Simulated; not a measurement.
**Zr, omega (AlB2-type): geometry optimisation**

All numbers below come from DFT, LDA (PW92), plane waves (420 eV) with PAW, scalar-relativistic. The PAW files were generated under PBE, with cores re-solved for the functional.

k-point mesh 7×7×10, Fermi-Dirac smearing 0.1 eV, no spin polarisation. Cell and atoms relax.

Starting structure:

```yaml
crystal:
  lattice:
    - [5.085992629, 0.0, 0.0]
    - [-2.5429963145, 4.4045988202, 0.0]
    - [0.0, 0.0, 3.1177134816]
  atoms:
    - { symbol: Zr, position: [0.0, 0.0, 0.0] }
    - { symbol: Zr, position: [0.3333333333, 0.6666666667, 0.5] }
    - { symbol: Zr, position: [0.6666666667, 0.3333333333, 0.5] }
hamiltonian:
  xc: lda
  pseudopotentials:
    kind: paw
    paw:
      Zr: "pseudopotentials/Zr.paw"
basis:
  ecutwfc: 420
  fft_grid_basis: typed
kpoints:
  mp_grid: { grid: [7, 7, 10], shift: [0, 0, 0] }
magnetization:
  spin_polarized: false
scf:
  occupations: { method: fermi_dirac, width: 0.1 }
relax:
  max_steps: 60
  f_tol: 0.01
  cell: {}
```

Q: What cell does the relaxation end in?

A: P6/mmm with a = 4.927 Å, c = 3.079 Å (c/a = 0.625); 21.58 Å³ per atom against 23.28 at the start (-7.3 %).

Q: How much energy does the relaxation gain?

A: 42.4 meV per atom.

Path of the relaxation (the plane waves are chosen anew near the end, which can shift the energy a little):

```json
{"step": "0", "E − E(final) (meV/atom)": "42.40", "V (Å³/atom)": "23.281", "P (GPa)": "-7.10", "max force (eV/Å)": "0.000"}
{"step": "1", "E − E(final) (meV/atom)": "24.84", "V (Å³/atom)": "20.365", "P (GPa)": "6.89", "max force (eV/Å)": "0.000"}
{"step": "2", "E − E(final) (meV/atom)": "0.14", "V (Å³/atom)": "21.699", "P (GPa)": "-0.59", "max force (eV/Å)": "0.000"}
{"step": "3", "E − E(final) (meV/atom)": "-0.13", "V (Å³/atom)": "21.588", "P (GPa)": "-0.04", "max force (eV/Å)": "0.000"}
{"step": "4", "E − E(final) (meV/atom)": "-0.13", "V (Å³/atom)": "21.580", "P (GPa)": "0.00", "max force (eV/Å)": "0.000"}
{"step": "5", "E − E(final) (meV/atom)": "0.00", "V (Å³/atom)": "21.580", "P (GPa)": "0.00", "max force (eV/Å)": "0.000"}
```

Cost: the run behind this (3 atoms in its input) needed 7.1 s of wall time on 2 threads of Intel Xeon 6975P-C (Granite Rapids). Command: `dft run input.yaml --threads 2 --pin off --max-ram 5120MiB --backend cpu --events-out ev --progress --plain --runs-dir out`. The host was shared with other jobs. The program was a development build.
